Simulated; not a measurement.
Method: DFT PBE, scalar-relativistic, plane waves, PAW, and for the lanthanide a 4f-in-core norm-conserving potential. Settings: cutoff 690 eV, Γ-centred meshes spaced at most about 0.3 Å⁻¹, and about 0.25 Å⁻¹ or finer for metals (2π included), Gaussian smearing. No spin polarisation.

Temperature and zero-point effects are left out.

Two relaxed structures of TbS:

A.

Space group Pm-3m (No. 221). a = 3.413 Å, b = 3.413 Å, c = 3.413 Å, α = 90.00°, β = 90.00°, γ = 90.00°
| atom | site | symmetry | x | y | z |
| --- | --- | --- | --- | --- | --- |
| Tb | 1a | m-3m | 0.0000 | 0.0000 | 0.0000 |
| S | 1b | m-3m | 0.5000 | 0.5000 | 0.5000 |

B.

Space group Fm-3m (No. 225). a = 5.546 Å, b = 5.546 Å, c = 5.546 Å, α = 90.00°, β = 90.00°, γ = 90.00°
| atom | site | symmetry | x | y | z |
| --- | --- | --- | --- | --- | --- |
| Tb | 4a | m-3m | 0.0000 | 0.0000 | 0.0000 |
| S | 4b | m-3m | 0.5000 | 0.0000 | 0.0000 |

Question: Which would you expect to be lower, and how large is the difference?

Answer: B is lower, by 0.35 eV/atom. A has the caesium chloride type, space group Pm-3m (No. 221), 19.9 Å³/atom and no gap on its mesh; B has the rock salt type, space group Fm-3m (No. 225), 21.3 Å³/atom and no gap. Counting S atoms around Tb (those within 1.25 times the shortest such distance or 1.15 times the sum of covalent radii, 1.27 where that leaves under three), A has Tb 8 and B has Tb 6. The lower one is the more open, so pressure narrows the difference. In A, Tb has 8 S at 2.96 Å and 6 Tb at 3.41 Å; S is surrounded by 8 Tb at 2.96 Å and 6 S at 3.41 Å. In B, around Tb lie 6 S at 2.77 Å; S is surrounded by 6 Tb at 2.77 Å. Origin: A, invented; B, reached from a cell as deposited in COD, among other starts. Shaken at random and relaxed again, B came back. Checks on B: no imaginary mode at Γ (other wave vectors untested).

In Pm-3m, Fm-3m an odd number of valence electrons (the lanthanide is held trivalent, its 4f shell in the core) allows no gap without spin; another valence of the lanthanide, a larger cell or a magnetic state could open one. Cells without such a test can be saddle points.

The lanthanide is trivalent by construction, without f bands, f moments or other valences.
